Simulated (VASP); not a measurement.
# ZnSe (Imm2) in VASP: notebook, part 2 of 2

VASP 6.6.1. The steps go on from the part before.

**3. Electrostatic potential, LDA**

This run uses another cell than the first one, of 22.32 Å³/atom, 0.977 times its volume.

The input, INCAR:

```
SYSTEM = ZnSe
PREC = Accurate
ENCUT = 520
EDIFF = 1E-7
ISMEAR = 0
SIGMA = 0.02
LREAL = .FALSE.
LASPH = .TRUE.
NELM = 100
ALGO = Normal
ISIF = 2
LWAVE = .FALSE.
LCHARG = .TRUE.
GGA = CA
LVHAR = .TRUE.
```

The input, KPOINTS:

```
Automatic mesh
0
G
  8 6 8
  0 0 0
```

The input, POSCAR:

```
ZnSe                                    
1.0
    4.0358357053      0.0000000000      0.0000000000
    0.0000000000      5.7075335900      0.0000000000
    0.0000000000      0.0000000000      3.8766733084
  Zn              Se            
     2     2
Direct
     0.0000000000000000    0.9967357217908237    0.0000000000000000
     0.5000000000000000    0.4967357217908237    0.5000000000000000
     0.0000000000000000    0.2532642782091763    0.5000000000000000
     0.5000000000000000    0.7532642782091763    0.0000000000000000
```

Potentials or basis: VASP PAW LDA potentials, release 64 (Zn, Se).

Command:

```
$ cat potpaw_LDA.64/Zn/POTCAR potpaw_LDA.64/Se/POTCAR > POTCAR
$ mpirun -np 1 vasp_std > vasp.out
```

OUTCAR:

```text
SYSTEM = ZnSe
   PREC = Accurate
   ENCUT = 520
   EDIFF = 1E-7
   ISMEAR = 0
   LREAL = .FALSE.
   LASPH = .TRUE.
   NELM = 100
   ISIF = 2
   GGA = CA

 ion  position               nearest neighbor table
   1  0.000  0.997  0.000-   3 2.43   3 2.43   4 2.45   4 2.45
   2  0.500  0.497  0.500-   4 2.43   4 2.43   3 2.45   3 2.45
   3  0.000  0.253  0.500-   1 2.43   1 2.43   2 2.45   2 2.45
   4  0.500  0.753  0.000-   2 2.43   2 2.43   1 2.45   1 2.45

  LATTYP: Found a simple orthorhombic cell.
 ALAT       =     3.8766733084
 B/A-ratio  =     1.0410564379
 C/A-ratio  =     1.4722761337

  Lattice vectors:

 A1 = (   0.0000000000,   0.0000000000,   3.8766733084)
 A2 = (   4.0358357053,   0.0000000000,   0.0000000000)
 A3 = (   0.0000000000,   5.7075335900,   0.0000000000)

Analysis of symmetry for initial positions (statically):
=====================================================================
 Subroutine PRICEL returns following result:

  LATTYP: Found a body centered orthorhombic cell.
 ALAT       =     3.8766733084
 B/A-ratio  =     1.0410564379
 C/A-ratio  =     1.4722761337

  Lattice vectors:

 A1 = (  -2.0179178527,  -2.8537667950,  -1.9383366542)
 A2 = (   2.0179178527,  -2.8537667950,   1.9383366542)
 A3 = (  -2.0179178527,   2.8537667950,   1.9383366542)

   2 primitive cells build up your supercell.

 Routine SETGRP: Setting up the symmetry group for a
 simple orthorhombic supercell.

 Subroutine GETGRP returns: Found  4 space group operations
 (whereof  4 operations were pure point group operations)
 out of a pool of  8 trial point group operations.

The static configuration has the point symmetry C_2v.

Analysis of symmetry for dynamics (positions and initial velocities):
=====================================================================
 Subroutine PRICEL returns following result:

  LATTYP: Found a body centered orthorhombic cell.
 ALAT       =     3.8766733084
 B/A-ratio  =     1.0410564379
 C/A-ratio  =     1.4722761337

  Lattice vectors:

 A1 = (  -2.0179178527,  -2.8537667950,  -1.9383366542)
 A2 = (   2.0179178527,  -2.8537667950,   1.9383366542)
 A3 = (  -2.0179178527,   2.8537667950,   1.9383366542)

   2 primitive cells build up your supercell.

 Routine SETGRP: Setting up the symmetry group for a
 simple orthorhombic supercell.

 Subroutine GETGRP returns: Found  4 space group operations
 (whereof  4 operations were pure point group operations)
 out of a pool of  8 trial point group operations.

The dynamic configuration has the point symmetry C_2v.

 Subroutine INISYM returns: Found  4 space group operations
 (whereof  4 operations are pure point group operations),
 and found     2 'primitive' translations

----------------------------------------------------------------------------------------

                                     Primitive cell

  volume of cell :      44.6489

  direct lattice vectors                    reciprocal lattice vectors
    -2.017917853 -2.853766795 -1.938336654    -0.247780156 -0.175207028  0.000000000
     2.017917853 -2.853766795  1.938336654    -0.000000000 -0.175207028  0.257953126
    -2.017917853  2.853766795  1.938336654    -0.247780156  0.000000000  0.257953126

[... 35 lines left out ...]

 Found    100 irreducible k-points:

 Following reciprocal coordinates:
            Coordinates               Weight
  0.000000  0.000000  0.000000      1.000000
  0.125000  0.000000  0.000000      2.000000
  0.250000  0.000000  0.000000      2.000000
  0.375000  0.000000  0.000000      2.000000
  0.500000  0.000000  0.000000      1.000000
  0.000000  0.166667  0.000000      2.000000
[... 16 lines left out ...]
  0.250000  0.000000  0.125000      4.000000
  0.375000  0.000000  0.125000      4.000000
 [... further k-points ...]
   k-points           NKPTS =    100   k-points in BZ     NKDIM =    100   number of bands    NBANDS=     22
   number of dos      NEDOS =    301   number of ions     NIONS =      4
   total plane-waves  NPLWV =  37800
   dimension x,y,z NGX =    30 NGY =   42 NGZ =   30
   dimension x,y,z NGXF=    60 NGYF=   84 NGZF=   60
   ions per type =               2   2
   NGX,Y,Z   is equivalent  to a cutoff of  12.36, 12.23, 12.87 a.u.
   NGXF,Y,Z  is equivalent  to a cutoff of  24.72, 24.47, 25.73 a.u.
 SYSTEM =  ZnSe
   PREC   = accura    normal or accurate (medium, high low for compatibility)
   ISTART =      0    job   : 0-new  1-cont  2-samecut
   ICHARG =      2    charge: 1-file 2-atom 10-const
   ISPIN  =      1    spin polarized calculation?
   LNONCOLLINEAR =      F non collinear calculations
   LSORBIT =      F    spin-orbit coupling
   LASPH  =      T    aspherical Exc in radial PAW
   ENCUT  =  520.0 eV  38.22 Ry    6.18 a.u.   7.50 10.61  7.21*2*pi/ulx,y,z
   NELM   =    100;   NELMIN=  2; NELMDL= -5     # of ELM steps
   EDIFF  = 0.1E-06   stopping-criterion for ELM
   LREAL  =      F    real-space projection
   EDIFFG = 0.1E-05   stopping-criterion for IOM
   NSW    =      0    number of steps for IOM
   IBRION =     -1    ionic relax: 0-MD 1-quasi-New 2-CG
   NFREE  =      0    steps in history (QN), initial steepest desc. (CG)
   ISIF   =      2    stress and relaxation
   ISYM   =      2    0-nonsym 1-usesym 2-fastsym
   POTIM  = 0.5000    time-step for ionic-motion
   TEBEG  =    0.0;   TEEND  =   0.0 temperature during run
   PSTRESS=    0.0 pullay stress
   NELECT =      36.0000    total number of electrons
   NUPDOWN=      -1.0000    fix difference up-down
   EMIN   =  10.00;   EMAX   =-10.00  energy-range for DOS
   EFERMI =   0.00;   METHOD = LEGACY
   ISMEAR =     0;   SIGMA  =   0.02  broadening in eV -4-tet -1-fermi 0-gaus
   EFERMI_NEDOS =   21; number of points for ismear=-14 and -15
   IALGO  =     38    algorithm
   IMIX   =      4    mixing-type and parameters
     AMIX     =   0.40;   BMIX     =  1.00
     AMIX_MAG =   1.60;   BMIX_MAG =  1.00
  volume/ion in A,a.u.               =      22.32       150.65
  Fermi-wavevector in a.u.,A,eV,Ry     =   1.209378  2.285392 19.899804  1.462594
  Thomas-Fermi vector in A             =   2.344957
   LORBIT       =      0    0 simple, 1 ext, 2 COOP (PROOUT), +10 PAW based schemes
   GGA     = CA    functional components
   LHFCALC =     F    Hartree Fock is set to
   AEXX    =    0.0000 exact exchange contribution
   IVDW    =     0    specifies the selected vdW correction
   LEPSILON=     F    determine dielectric tensor
   LRPA    =     F    only Hartree local field effects (RPA)
 non-spin polarized calculation
 Gauss-broadening in eV      SIGMA  =   0.02
  energy-cutoff  :      520.00
  volume of cell :       89.30
 maximum number of plane-waves:      2434
   NGX = 15   NGY = 21   NGZ = 15

 number of electron      36.0000006 magnetization

 Free energy of the ion-electron system (eV)
  ---------------------------------------------------
  ext. energy  EPLUGINS =         0.00000000
  ---------------------------------------------------
  free energy    TOTEN  =       -14.70719907 eV

  energy without entropy =      -14.70719907  energy(sigma->0) =      -14.70719907

 E-fermi :   1.9087     XC(G=0):  -9.7854

 val. band max:        1.8305590562   @ k =   0.0000   0.0000   0.0000
 cond. band min:       2.8044324571   @ k =   0.0000   0.0000   0.0000
 fundamental gap:      0.9738734009
 Fermi energy:         1.9087356541

 k-point     1 :       0.0000    0.0000    0.0000
  band No.  band energies     occupation
      1     -11.7342      2.00000
      2     -10.6488      2.00000
      3      -5.0755      2.00000
      4      -5.0752      2.00000
      5      -5.0553      2.00000
      6      -5.0417      2.00000
[... 589 lines left out ...]
     21       6.6353      0.00000
     22       7.5818      0.00000

 [... further k-points ...]

------------------------ aborting loop because EDIFF is reached ----------------------------------------

  FORCE on cell =-STRESS in cart. coord.  units (eV):
  Direction    XX          YY          ZZ          XY          YZ          ZX
  --------------------------------------------------------------------------------------
  -------------------------------------------------------------------------------------
  Total       -1.8922275     -1.4164533      0.0146700      0.0000000      0.0000000      0.0000000
  in kB      -33.9502338    -25.4139213      0.2632078      0.0000000      0.0000000      0.0000000
  external PRESSURE =     -19.7003158 kB  Pullay stress =       0.0000000 kB

 VOLUME and BASIS-vectors are now :
 -----------------------------------------------------------------------------
  energy-cutoff  :      520.00
  volume of cell :       89.30
      direct lattice vectors                 reciprocal lattice vectors
     4.035835705  0.000000000  0.000000000     0.247780156  0.000000000  0.000000000
     0.000000000  5.707533590  0.000000000     0.000000000  0.175207028  0.000000000
     0.000000000  0.000000000  3.876673308     0.000000000  0.000000000  0.257953126

 POSITION                                       TOTAL-FORCE (eV/Angst)
 -----------------------------------------------------------------------------------
      0.00000      5.68890      0.00000         0.000000     -0.000850      0.000000
      2.01792      2.83514      1.93834         0.000000     -0.000850      0.000000
      0.00000      1.44551      1.93834        -0.000000      0.000850     -0.000000
      2.01792      4.29928      0.00000        -0.000000      0.000850     -0.000000
 -----------------------------------------------------------------------------------
    total drift:                                0.000000     -0.000921      0.000002

  FREE ENERGIE OF THE ION-ELECTRON SYSTEM (eV)
  ---------------------------------------------------
  free  energy   TOTEN  =       -14.7071990722 eV

  energy  without entropy=      -14.7071990722  energy(sigma->0) =      -14.70719907
```

It took 2.2 min on 1 thread of Intel Xeon Platinum 8259CL at 2.50GHz (Skylake/Cascade Lake), shared host; peak memory 0.29 GiB.

Results:

| Item | Value |
| --- | --- |
| Free energy | -14.7072 eV |
| Pressure | -2.0 GPa |
| Band gap on the k mesh | 0.97 eV |

As with any semilocal functional, this LDA gap is likely too small.
